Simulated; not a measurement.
# LaNi2Si2: how the settings move a calculation

How sensitive is a calculation of LaNi2Si2 to its settings? A reference run comes first, then one run with altered input.

Computed with an electronic-structure code (reference: DFT PBEsol, scalar-relativistic, plane waves, PAW, unless a step's input says otherwise).

2 further runs of the same task are left out: 2 set aside as unsound or not needed. Runs told in other sessions of the task aren't counted.

**1. Starting point**

The structure is tetragonal, space group I4/mmm (No. 139). The conventional cell has a = 4.060 Å, b = 4.060 Å, c = 9.628 Å, α = 90.00°, β = 90.00°, γ = 90.00°. La (site symmetry 4/mmm) is surrounded by 10 Si at 3.14 to 3.53 Å and 8 Ni at 3.15 Å. Around Ni (site symmetry -4m2) lie 4 Si at 2.32 Å. Around Si (site symmetry 4mm) lie 4 Ni at 2.32 Å and 1 Si at 2.57 Å and 4 La at 3.14 Å.

Structure file:

```xyz
5
Lattice="-2.0298 2.0298 4.8138 2.0298 -2.0298 4.8138 2.0298 2.0298 -4.8138" Properties=species:S:1:pos:R:3 pbc="T T T"
La    0.0000    0.0000    0.0000
Ni    0.0000    2.0298    2.4069
Ni    2.0298    0.0000    2.4069
Si    0.0000    0.0000    3.5294
Si    0.0000    0.0000    6.0982
```

**2. The reference run**

The input, input.yaml:

```yaml
crystal:
  lattice:
    - [-2.0297937346, 2.0297937346, 4.8137956586]
    - [2.0297937346, -2.0297937346, 4.8137956586]
    - [2.0297937346, 2.0297937346, -4.8137956586]
  atoms:
    - { symbol: La, position: [0.0, 0.0, 0.0] }
    - { symbol: Ni, position: [0.75, 0.25, 0.5] }
    - { symbol: Ni, position: [0.25, 0.75, 0.5] }
    - { symbol: Si, position: [0.3665959145, 0.3665959145, 0.0] }
    - { symbol: Si, position: [0.6334040855, 0.6334040855, 0.0] }
basis:
  ecutwfc: 420
kpoints:
  mp_grid: { grid: [10, 10, 10] }
hamiltonian:
  xc: pbesol
scf:
  occupations: { method: gaussian, width: 0.05 }
output:
  forces: true
  stress: true
  eigenvalues: true
  write_density: true
  write_potential: true
  elf: true
  volumetric_format: npy
relax:
  adjacent_minimum: "off"
  f_tol: 0.005
  max_steps: 80
  cell: { stress_tol: 0.05 }
```

Started as:

```
dft run input.yaml --threads 8 --pin off --max-ram 14336MiB --backend cpu --events-out ev --progress --plain --runs-dir out
```

The main lines of its log:

```text
[...]
Basis set: ecut = 420 eV, 1573 PW (Γ), exchange–correlation on 80×80×80 points (8 copies of the dense FFT grid, shifted against one another)
[...]
k-points: 102 of 1000
[...]
SCF iter   1: F=—  HF=-19018.340197 eV  |F-HF|=—  |Δ(HF+E_count)|=         —  Δρ=1.27e-2  dr2=7.80e-2  ethr=1.77e-3  ⟨swp⟩=6.4  Hψ=13976  notcnv=0
preconditioner: auto → Kerker (q_TF=auto, 2.567 Å⁻¹)  [metal: Δε(μ)=0.014 eV  Ē_g=7.112 eV  σ=0.050 eV  W_gap=0.15  n_scr=30 (ndim 8)  ℏωp=25.4 eV  f_vac=0.000  D(μ)=3.55/eV (n_scr^D=32)]
SCF iter   2: F=—  HF=-19018.329071 eV  |F-HF|=—  |Δ(HF+E_count)|=   1.11e-2  Δρ=2.45e-3  dr2=3.29e-3  ethr=1.42e-4  ⟨swp⟩=2.1  Hψ=7261  notcnv=0  defer=89
[...]
relax step   1: F+E_penalty+E_count = -19018.32842749 eV  Δ(F+E_penalty+E_count) = +0.000e0 eV  max|allowed force component| = 3.014e-2 eV/Å  Δτ_max = 0.0000 Å  P = +0.109 GPa  Ω = 79.333 Å³  (7 SCF iters, dr2 threshold 1.00e-7 eV, accepted)
[...]
relax step   2: F+E_penalty+E_count = -19018.32906700 eV  Δ(F+E_penalty+E_count) = -6.395e-4 eV  max|allowed force component| = 3.180e-2 eV/Å  Δτ_max = 0.0003 Å  P = +0.072 GPa  Ω = 79.339 Å³  energy of the carried Pulay correction = -1.317e-6 eV  (6 SCF iters
[...]
relax step   3: F+E_penalty+E_count = -19018.32926790 eV  Δ(F+E_penalty+E_count) = -2.009e-4 eV  max|allowed force component| = 3.216e-3 eV/Å  Δτ_max = 0.0030 Å  P = +0.052 GPa  Ω = 79.311 Å³  energy of the carried Pulay correction = +4.184e-6 eV  (6 SCF iters
[...]
relax step   4: F+E_penalty+E_count = -19018.32925480 eV  Δ(F+E_penalty+E_count) = +1.310e-5 eV  max|allowed force component| = 1.172e-3 eV/Å  Δτ_max = 0.0001 Å  P = -0.059 GPa  Ω = 79.373 Å³  energy of the carried Pulay correction = -7.906e-6 eV  (6 SCF iters
[...]
relax step   5: F+E_penalty+E_count = -19018.32926787 eV  Δ(F+E_penalty+E_count) = +3.030e-8 eV  max|allowed force component| = 9.233e-5 eV/Å  Δτ_max = 0.0002 Å  P = +0.002 GPa  Ω = 79.338 Å³  energy of the carried Pulay correction = -1.045e-6 eV  (7 SCF iters
[...]
SCF iter   7: F=-19018.329269 eV  HF=-19018.329269 eV  |F-HF|=0.00e0  |Δ(HF+E_count)|=    0.00e0  Δρ=3.30e-9  dr2=7.77e-15  ethr=1.00e-12  ⟨swp⟩=1.0  Hψ=3367  notcnv=0
SCF iter   8: F=-19018.329269 eV  HF=-19018.329269 eV  |F-HF|=7.28e-12  |Δ(HF+E_count)|=    0.00e0  Δρ=8.27e-10  dr2=8.10e-16  ethr=1.00e-12  ⟨swp⟩=4.2  Hψ=12973  notcnv=0
[...]
relax step   6: F+E_penalty+E_count = -19018.32926942 eV  Δ(F+E_penalty+E_count) = -1.557e-6 eV  max|allowed force component| = 9.721e-5 eV/Å  Δτ_max = 0.0000 Å  P = +0.002 GPa  Ω = 79.338 Å³  stress off target by 2.49e-3 GPa  SCF on the basis re-selected at t
[...]
SCF converged after 8 iterations
Free energy (F): -19018.329269 eV
[...]
E sigma→0 (E₀):  -19018.326784 eV
[...]
Fermi energy:    13.524384 eV
[...]
  P = ⅓ Tr σ = 0.0019 GPa (0.019 kbar)
[...]
--- Relaxed structure (5 steps of the walk, 4 accepted, 1 SCFs on fresh bases) ---
[...]
```

Run time: 16 s. Hardware: 8 threads of Arm Neoverse V2, shared host; peak memory 0.69 GiB.

**3. Changed: ecutwfc 800 eV, xc pbe, hubbard.sites [{species: Ni, l: d, u_eff: 5.0}], hubbard.double_counting fll**

The input, input.yaml:

```yaml
crystal:
  lattice:
    - [-2.034605946, 2.034605946, 4.7913779028]
    - [2.034605946, -2.034605946, 4.7913779028]
    - [2.034605946, 2.034605946, -4.7913779028]
  atoms:
    - { symbol: La, position: [0.0, 0.0, 0.0] }
    - { symbol: Ni, position: [0.75, 0.25, 0.5] }
    - { symbol: Ni, position: [0.25, 0.75, 0.5] }
    - { symbol: Si, position: [0.366889533, 0.366889533, 0.0] }
    - { symbol: Si, position: [0.633110467, 0.633110467, 0.0] }
basis:
  ecutwfc: "800 eV"
kpoints:
  mp_grid: { grid: [10, 10, 10] }
hamiltonian:
  xc: pbe
  hubbard: { sites: [{ species: Ni, l: d, u_eff: 5.0 }], double_counting: fll }
scf:
  occupations: { method: gaussian, width: 0.05 }
output:
  forces: true
  eigenvalues: true
  stress: true
```

Started as:

```
dft run input.yaml --threads 8 --pin off --max-ram 14336MiB --backend cpu --events-out ev --progress --plain --runs-dir out
```

Log:

```text
Warning: RAYON_NUM_THREADS=8 ignored (pool sized by the plan → 8); use --threads N
La: projections on atomic orbitals take those of the free atom [Kr 4d10] 4f0 5s2 5p6 5d1 6s2, of charge +0.00 (hamiltonian.pseudopotentials.projection_atoms); the dataset's partial waves leave at most 1.9e-5 of an orbital's norm unspanned inside its sphere
Ni: projections on atomic orbitals take those of the free atom [Ne] 3s2 3p6 3d8 4s2, of charge +0.00 (hamiltonian.pseudopotentials.projection_atoms); the dataset's partial waves leave at most 1.6e-6 of an orbital's norm unspanned inside its sphere
Si: projections on atomic orbitals take those of the free atom [Ne] 3s2 3p2, of charge +0.00 (hamiltonian.pseudopotentials.projection_atoms); the dataset's partial waves leave at most 6.1e-8 of an orbital's norm unspanned inside its sphere
Engine: dft, aarch64-unknown-linux-gnu
Pseudopotentials: kind: paw
Pseudopotential: La, paw, valence charge 11, recommended cutoff 420 eV (normal), La.paw
Pseudopotential: Ni, paw, valence charge 18, recommended cutoff 420 eV (normal), Ni.paw
Pseudopotential: Si, paw, valence charge 4, recommended cutoff 420 eV (normal), Si.paw
Functional definition: PBE
  parameter kappa = 0.804
  parameter beta = 0.06672455060314922
  exchange = pbe_x(kappa = kappa, mu = beta*pi^2/3)
  correlation = pbe_c(beta = beta)
Crystal: 5 atoms, lattice volume = 79.338 Å³
Basis set: ecut = 800 eV, 4079 PW (Γ), exchange–correlation on 108×108×108 points (8 copies of the dense FFT grid, shifted against one another)
Bands: 33, of which v1, the nominal top of the filled ones, is band 28 counted from 1 (27 counted from 0)
Symmetry: 16 space group operations
Space group: I4/mmm (ITA 139), of the structure as read, at distance tolerance 4.3e-5 Å
k-points: 102 of 1000
Non-local potential: La, projectors of the file, l = 0: 3, l = 1: 2, l = 2: 2, l = 3: 3
Non-local potential: Ni, projectors of the file, l = 0: 3, l = 1: 2, l = 2: 3, l = 3: 1
Non-local potential: Si, projectors of the file, l = 0: 2, l = 1: 2, l = 2: 2
PAW form: soft (Blöchl's): semilocal exchange-correlation on the pseudo side does not see the compensation charge
PAW one-centre angular grid: La, 590 points (default); XC on 64 Gauss nodes
PAW one-centre angular grid: Ni, 590 points (default); XC on 64 Gauss nodes
PAW one-centre angular grid: Si, 110 points (default); XC on 64 Gauss nodes
Initial density: superposition of atomic densities (chi_scale 0.1, normalization cell, long waves kept (reshape's long-wave potential 0.00 eV rms))
Initial wavefunctions: pseudopotential atomic-orbital guess
Functional: x = pbe(κ = 0.804, μ = 0.2195149727645171), c = pbe(β = 0.06672455060314922)
iter 1 solved again at ethr=2.21e-3 eV; its pass at ethr=3.10e-3 eV (dr2=1.22e0 eV) is discarded
SCF iter   1: F=—  HF=-19199.943338 eV  |F-HF|=—  |Δ(HF+E_count)|=         —  Δρ=3.78e-2  dr2=1.19e0  ethr=2.21e-3  ⟨swp⟩=1.0  Hψ=18210  notcnv=0
preconditioner: auto → Kerker (q_TF=auto, 2.567 Å⁻¹)  [metal: Δε(μ)=0.017 eV  Ē_g=7.302 eV  σ=0.050 eV  W_gap=0.18  n_scr=30 (ndim 8)  ℏωp=25.4 eV  f_vac=0.000  D(μ)=3.52/eV (n_scr^D=32)]
SCF iter   2: F=—  HF=-19200.298841 eV  |F-HF|=—  |Δ(HF+E_count)|=   3.56e-1  Δρ=1.81e-2  dr2=2.62e-1  ethr=2.16e-3  ⟨swp⟩=3.1  Hψ=5632  notcnv=0
SCF iter   3: F=—  HF=-19200.582305 eV  |F-HF|=—  |Δ(HF+E_count)|=   2.83e-1  Δρ=6.20e-2  dr2=2.35e0  ethr=4.77e-4  ⟨swp⟩=3.9  Hψ=8068  notcnv=0  defer=112  recentre
SCF iter   4: F=—  HF=-19200.329950 eV  |F-HF|=—  |Δ(HF+E_count)|=   2.52e-1  Δρ=7.52e-3  dr2=5.54e-2  ethr=4.77e-4  ⟨swp⟩=3.9  Hψ=6842  notcnv=0  defer=112
SCF iter   5: F=—  HF=-19200.308010 eV  |F-HF|=—  |Δ(HF+E_count)|=   2.19e-2  Δρ=6.72e-3  dr2=2.17e-2  ethr=1.01e-4  ⟨swp⟩=2.9  Hψ=6444  notcnv=0  defer=114
SCF iter   6: F=—  HF=-19200.307542 eV  |F-HF|=—  |Δ(HF+E_count)|=   4.69e-4  Δρ=1.42e-3  dr2=1.00e-3  ethr=3.95e-5  ⟨swp⟩=2.6  Hψ=4846  notcnv=0  defer=114
SCF iter   7: F=—  HF=-19200.307378 eV  |F-HF|=—  |Δ(HF+E_count)|=   1.63e-4  Δρ=6.21e-4  dr2=2.64e-4  ethr=1.82e-6  ⟨swp⟩=2.0  Hψ=4818  notcnv=0  defer=114
SCF iter   8: F=—  HF=-19200.307360 eV  |F-HF|=—  |Δ(HF+E_count)|=   1.82e-5  Δρ=1.20e-4  dr2=1.09e-5  ethr=4.80e-7  ⟨swp⟩=1.6  Hψ=3614  notcnv=0  defer=114
SCF iter   9: F=—  HF=-19200.307375 eV  |F-HF|=—  |Δ(HF+E_count)|=   1.51e-5  Δρ=2.75e-5  dr2=5.38e-7  ethr=1.98e-8  ⟨swp⟩=2.0  Hψ=4492  notcnv=0  defer=114
SCF iter  10: F=-19200.307375 eV  HF=-19200.307375 eV  |F-HF|=1.97e-8  |Δ(HF+E_count)|=   2.83e-8  Δρ=5.99e-6  dr2=2.52e-8  ethr=1.82e-10  ⟨swp⟩=9.5  Hψ=15437  notcnv=0
SCF 1 converged in 10 iterations: F = -19200.307375 eV  dr2 = 2.52e-8
SCF converged after 10 iterations
Free energy (F): -19200.307375 eV
Harris-Foulkes:  -19200.307375 eV  (|F-HF|=1.97e-8)
Internal energy: -19200.302082 eV  (E = F + TS)
E sigma→0 (E₀):  -19200.304729 eV
Entropy (-TS):   -0.005293 eV (-1.059 meV/atom)
Fermi energy:    13.364744 eV
--- Per-component energies (eV) ---
  E_band       = -670.883765
  E_kinetic    = 854.729866
  E_local      = -10162.389138  (includes V_loc(G=0)·N_el)
  E_nonlocal   = 1433.562740
  E_hartree    = 4426.306898
  E_xc         = -423.700752
  E_vxc        = -465.635020  (∫ρ·V_xc dr)
  E_hubbard    = 4.360214  (on-site DFT+U / exact-exchange correction)
  E_vhub       = -36.448356  (the Hubbard potential's part of the band-sum identity)
  E_paw        = -9716.516089  (= ΣΔE_a)
  E_vpaw       = -1147.336957  (= ΣTr[D̂ρ^β])
  E_aug_tail   = 0.000148  (compensation charges beyond the density's cutoff)
  E_ewald      = -5616.655970
  E_smearing   = -0.005293  (= −TS)
  E_closure    = -0.000000  (closes the sum)
  Σ components = -19200.307375   (vs F -19200.307375, Δ=0.00e0)
--- Forces (eV/Å), atoms counted from 1 ---
  atom   1  La     0.00000000     0.00000000    -0.00000000
  atom   2  Ni     0.00000000    -0.00000000     0.00000000
  atom   3  Ni     0.00000000    -0.00000000     0.00000000
  atom   4  Si    -0.00000000    -0.00000000     0.14310487
  atom   5  Si     0.00000000    -0.00000000    -0.14310487
  max |Σ_I F_I| component: 5.55e-17 eV/Å
--- Stress (GPa, compression-positive) ---
        6.001051      -0.000000       0.000000
       -0.000000       6.001051      -0.000000
        0.000000      -0.000000       3.526653
  P = ⅓ Tr σ = 5.1763 GPa (51.763 kbar)
--- Band table (eV; the first three rows and the last of 102) ---
  k-point 0: bands = ["-88.0996", "-88.0967", "-48.5552", "-48.5510", "-48.5494", "-48.5494", "-48.5272", "-48.5272", "-18.3119", "-2.2351", "-2.0032", "-2.0032", "3.2465", "6.8496", "8.0799", "9.7883", "9.9320", "9.9320", "10.8865", "10.8865", "11.0927", "11.4915", "11.5040", "11.6543", "11.9791", "11.9791", "12.0034", "12.9652", "14.8683", "14.8683", "15.5864", "16.3488", "16.5485"]
  k-point 1: bands = ["-88.0994", "-88.0968", "-48.5550", "-48.5512", "-48.5496", "-48.5472", "-48.5296", "-48.5270", "-18.3058", "-2.2250", "-2.0794", "-2.0427", "3.4815", "6.8118", "8.2517", "9.6211", "9.9813", "10.0042", "10.5990", "10.6253", "11.0683", "11.4105", "11.4194", "11.5507", "11.6187", "12.3487", "12.3940", "12.9543", "14.1489", "15.1549", "15.9079", "16.3481", "16.5281"]
  k-point 2: bands = ["-88.0991", "-88.0972", "-48.5545", "-48.5517", "-48.5502", "-48.5412", "-48.5358", "-48.5266", "-18.2904", "-2.2377", "-2.1996", "-2.1443", "4.0461", "6.7446", "8.4903", "9.4031", "9.7486", "10.1110", "10.2021", "10.3885", "10.9824", "11.2240", "11.2249", "11.4467", "11.5185", "12.5085", "12.8250", "12.9837", "13.4288", "15.7352", "16.3127", "16.3280", "16.4395"]
  k-point 101: bands = ["-88.0995", "-88.0967", "-48.5553", "-48.5510", "-48.5494", "-48.5494", "-48.5272", "-48.5272", "-18.3082", "-2.4164", "-2.0010", "-2.0010", "4.6387", "5.0110", "8.9355", "9.7011", "9.7011", "9.8116", "10.3721", "10.4808", "10.7121", "10.7121", "11.5134", "12.0033", "12.6775", "12.6775", "13.7292", "14.5244", "15.8373", "15.8959", "16.0224", "16.0224", "16.4069"]
Occupation matrices written to <dir>
```

It took 7.3 s on 8 threads of Arm Neoverse V2, shared host; peak memory 1.7 GiB.

Total energies don't compare across a change of functional; the pressure goes from 0.0 to 5.2 GPa and the largest force goes from 0.00 to 0.14 eV/Å. The cutoff, Hubbard U and double counting of the Hubbard term changed too.

**4. All runs together**

| run | ending | energy change | pressure (GPa) | gap (eV) | force (eV/Å) | cycles | time |
| --- | --- | --- | --- | --- | --- | --- | --- |
| reference | converged | - | 0.0 | 0.00 | 0.00 | - | 16 s |
| 1: ecutwfc 800 eV, xc pbe, hubbard.sites [{species: Ni, l: d, u_eff: 5.0}], hubbard.double_counting fll | converged | not comparable | 5.2 | 0.00 | 0.14 | 10 | 7.3 s |

Times don't compare one to one where runs were asked for different outputs or read a saved state (see the inputs); cycles may leave out searches for a lower state.

After a change of functional the difference of the totals has no physical meaning; the pressure goes from 0.0 to 5.2 GPa and the largest force goes from 0.00 to 0.14 eV/Å. The cutoff, Hubbard U and double counting of the Hubbard term changed too. A changed U is a change of model: its shifts are not errors of convergence. The reference has no spin polarisation; with Ni present, a magnetic state may lie lower.
